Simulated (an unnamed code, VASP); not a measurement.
SiC in VASP and in the unnamed code

```xyz
2
Lattice="2.7366 0.0000 0.0000 -1.3683 2.3700 0.0000 0.0000 0.0000 4.3187" Properties=species:S:1:pos:R:3 pbc="T T T"
Si    0.0000    1.5800    2.1594
C     1.3683    0.7900    0.0000
```

Alike in both runs: task relaxation of cell and atoms; functional PBE; k mesh 6 × 6 × 4; occupations gaussian, width 0.1 eV; no spin polarisation.

|  | VASP | unnamed code |
| --- | --- | --- |
| version | VASP 6.6.1 | unnamed code |
| potentials or method | VASP PAW PBE potentials, release 64 (Si, C) | scalar-relativistic, plane waves, PAW |
| plane-wave cutoff (eV) | 600 | 420 |
| valence electrons in the cell | 8 | 8 |

```tsv
	VASP	unnamed code	unnamed code less VASP
gap on the k mesh at the Fermi level, each at its own relaxed structure (eV)	none	none	-
relaxed volume (Å³/atom)	9.13	9.12	-0.006
relaxed cell length with the largest relative difference (Å)	2.906	2.905	-0.0011
energy change over the relaxation (meV/atom)	-1597	-1601	-3.9
```

A gap of «none» marks a metal or a gap that the smearing closes.

Caveats: the k mesh is coarse (spacing up to 0.44 Å⁻¹), so the values aren't converged; the volume moved by over 15 % (VASP).

Run times:

|  | VASP | unnamed code |
| --- | --- | --- |
| wall time | not given | 12 s |
| run on | 1 core | 1 thread |
| processor | AMD EPYC 7R43 (Zen 3) | Intel Xeon at 2.7 GHz |
| launch command | `mpirun -np 1 vasp_std > vasp.out` | `dft run input.yaml --threads 1 --pin off --max-ram 2560MiB --backend cpu --events-out ev --progress --plain --runs-dir out` |

Each run was timed once on a shared host, so it is rough. The unnamed code's time covers its whole relaxation, of 15 steps. The unnamed code was a development build.
